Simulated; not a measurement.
Two free-standing sheets computed with a PAW code: NaCl (honeycomb monolayer, relaxed with r2SCAN, a = 4.511 Å); SnH (chair-type functionalised monolayer, relaxed with r2SCAN, a = 4.659 Å). These are one-electron levels of isolated sheets against the vacuum level; interface dipoles and quasiparticle corrections are left out. No spin polarisation and no zero-point or thermal terms; whether a cell exists isn't addressed.

| level | NaCl valence top (eV) | NaCl conduction bottom (eV) | SnH valence top (eV) | SnH conduction bottom (eV) |
| --- | --- | --- | --- | --- |
| PBE | -6.76 | -1.68 | -4.93 | -4.36 |
| r2SCAN | -7.10 | -1.17 | -5.09 | -4.27 |
| HSE06 | -7.71 | -1.38 | -5.27 | -4.13 |
| PBE0 | -8.11 | -1.06 | -5.58 | -3.85 |

Q: Work out the band offsets of the pair with HSE06.

A: Valence offset: -5.27 − (-7.71) = 2.44 eV, with SnH on top. Conduction offset: |-1.38 − (-4.13)| = 2.75 eV, with SnH lower.

Q: Which type of alignment is that, and where do carriers collect?

A: Type I: both edges of SnH lie inside the gap of NaCl, so electrons and holes collect in SnH. All levels in the table give this type.

Q: What is the lattice mismatch?

A: (4.659 − 4.511)/4.511 = +3.3 %, so a stack forms a moiré pattern or strains both layers.

Q: Do the edges of SnH straddle the water redox levels at pH 0, −4.44 and −5.67 eV?

A: The conduction bottom, -4.13 eV, lies 0.31 eV above H⁺/H₂, and the valence top, -5.27 eV, 0.40 eV above O₂/H₂O: no.

Spin-orbit coupling is left out, which matters wherever the heavy atoms make up the band edges.

Timing: 12 timed runs behind this (inputs of 2 to 4 atoms) took 3.7 s to 5.7 min of wall time each (median 29 s), on 2 to 4 threads of AMD EPYC 7R13 (Zen 3) or Arm Neoverse V2, plus one NVIDIA H100 GPU for 4 of the runs. Among them: PBE band structure (2 runs), 3.7 to 4.3 s each on 2 to 4 threads; PBE0 single point (2 runs), 62 s to 5.7 min each on 2 to 4 threads, plus one NVIDIA H100 GPU for one of the runs. This isn't a like-for-like benchmark. The hosts were shared with other jobs. The program was a development build.
